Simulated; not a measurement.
**Calculated with an electronic-structure code: CsMnPF, relaxation**

input.yaml:

```yaml
crystal:
  lattice:
    - [4.53558, 0.023119, 0.016255]
    - [0.023119, 4.457098, -0.050485]
    - [0.036965, -0.114806, 10.151916]
  atoms:
    - { symbol: Cs, position: [0.260754, 0.197052, 0.344993] }
    - { symbol: Cs, position: [0.772487, 0.777274, 0.679095] }
    - { symbol: Mn, position: [0.221593, 0.724578, 0.978972] }
    - { symbol: Mn, position: [0.775978, 0.22969, 0.017413] }
    - { symbol: P, position: [0.739258, 0.795023, 0.177559] }
    - { symbol: P, position: [0.30287, 0.174461, 0.85679] }
    - { symbol: F, position: [0.238813, 0.786863, 0.490105] }
    - { symbol: F, position: [0.735362, 0.285638, 0.507571] }
kpoints:
  mp_grid: { grid: [4, 4, 2], shift: [0.0, 0.0, 0.5] }
magnetization:
  spin_polarized: true
scf:
  occupations: { method: gaussian, width: 0.2143 }
  lower_state_search: "off"
hamiltonian:
  pseudopotentials: { kind: paw }
  xc: r2scan
  hubbard:
    projectors: all-electron-ortho-atomic
    sites: [{ species: Mn, l: d, u_eff: 2.6 }]
basis:
  ecutwfc: 500
  fft_grid_basis: typed
relax:
  max_steps: 40
  cell: { p_target: 0.0 }
output:
  forces: true
  stress: true
  eigenvalues: true
  populations: true
  elf: true
  write_potential: true
  volumetric_format: npy
  dos:
    e_range: [-12, 8]
    de: 0.05
    projected: { site_lists: { Cs: [Cs], F: [F], Mn: [Mn], P: [P] } }
  write_density: true
  bader: false
checkpoint:
  read: saved_state
```

Run with:

```bash
dft run input.yaml --threads 2 --pin off --max-ram 4096MiB --backend cpu --events-out ev --progress --plain --runs-dir out
```

Origin of the cell: a cell with some sites substituted, so it need not be a known compound.

The saved state is a converged single point of the same cell, with its larger moments on Mn3 up, Mn4 up, P5 down, P6 down.

Steps («new basis» is an SCF on plane waves selected anew at the same cell):

| step | ΔF (meV/atom) | max force component (eV/Å) | P (GPa) | volume (Å³) | SCF iterations | step was |
| --- | --- | --- | --- | --- | --- | --- |
| 1 | 0.0 | 2.732 | -1.44 | 205.19 | 12 | accepted |
| 2 | -166.9 | 2.193 | -1.27 | 203.69 | 14 | accepted |
| 3 | -265.2 | 1.493 | -0.22 | 200.94 | 13 | accepted |
| 4 | -327.4 | 0.721 | 0.21 | 204.85 | 13 | accepted |
| 5 | -348.4 | 0.086 | 0.31 | 212.44 | 13 | accepted |
| 6 | -350.4 | 0.017 | 0.19 | 216.60 | 11 | accepted |
| 7 | -351.8 | 0.029 | 0.08 | 222.06 | 13 | accepted |
| 8 | -352.4 | 0.004 | 0.04 | 224.66 | 10 | accepted |
| 9 | -352.4 | 0.004 | 0.00 | 226.36 | 9 | accepted |
| 10 | -352.4 | 0.008 | 0.01 | 226.99 | 12 | accepted |
| 11 | -353.1 | 0.007 | 0.01 | 226.99 | 9 | new basis |

Before:

Space group P1 (No. 1); the run's cell has a = 4.536 Å, b = 4.457 Å, c = 10.153 Å, α = 91.30°, β = 89.59°, γ = 89.41°. Shortest distances: Cs–F 2.38 Å, Mn–P 2.41 Å, Mn–Mn 3.03 Å, F–F 3.16 Å, Cs–P 3.25 Å.

After:

Space group P4/nmm (No. 129); the run's cell has a = 4.544 Å, b = 4.544 Å, c = 10.993 Å, α = 90.02°, β = 89.99°, γ = 90.00°. Shortest distances: Mn–P 2.48 Å, Cs–F 2.72 Å, F–F 3.21 Å, Mn–Mn 3.21 Å.

```
CELL_PARAMETERS angstrom
4.54374 0.00018 0.00086
0.00017 4.54449 -0.00246
-0.00045 0.00185 10.99259
ATOMIC_POSITIONS crystal
Cs 0.25593 0.24625 0.36967
Cs 0.75589 0.74639 0.64339
Mn 0.25584 0.74628 0.00653
Mn 0.75591 0.24634 0.00666
P 0.75582 0.74644 0.09761
P 0.25596 0.24619 0.91560
F 0.25591 0.74639 0.50645
F 0.75587 0.24630 0.50658
```

| Item | Value |
| --- | --- |
| Free energy lowered by | 353.1 meV/atom |
| Volume change | 10.62 % |
| Final pressure | 0.01 GPa |
| Relaxation steps listed | 11 |
| Site moments at the end (small spheres, which read low) | Mn3 +4.2, Mn4 +4.2, P5 -0.3, P6 -0.3 μB |
| Total moment | 8.02 μB |

Caveats: no dispersion correction, so spacings can come out too large where layers or molecules are weakly bound; the k mesh is coarse if the cell is a metal; the magnetic state was chosen at the start cell and may not be the lowest after relaxing; wide smearing.

Time: 8.9 min on 2 threads of Intel(R) Xeon(R) Platinum 8488C (Sapphire Rapids) (shared host), peak memory 1.3 GiB, from a saved density.
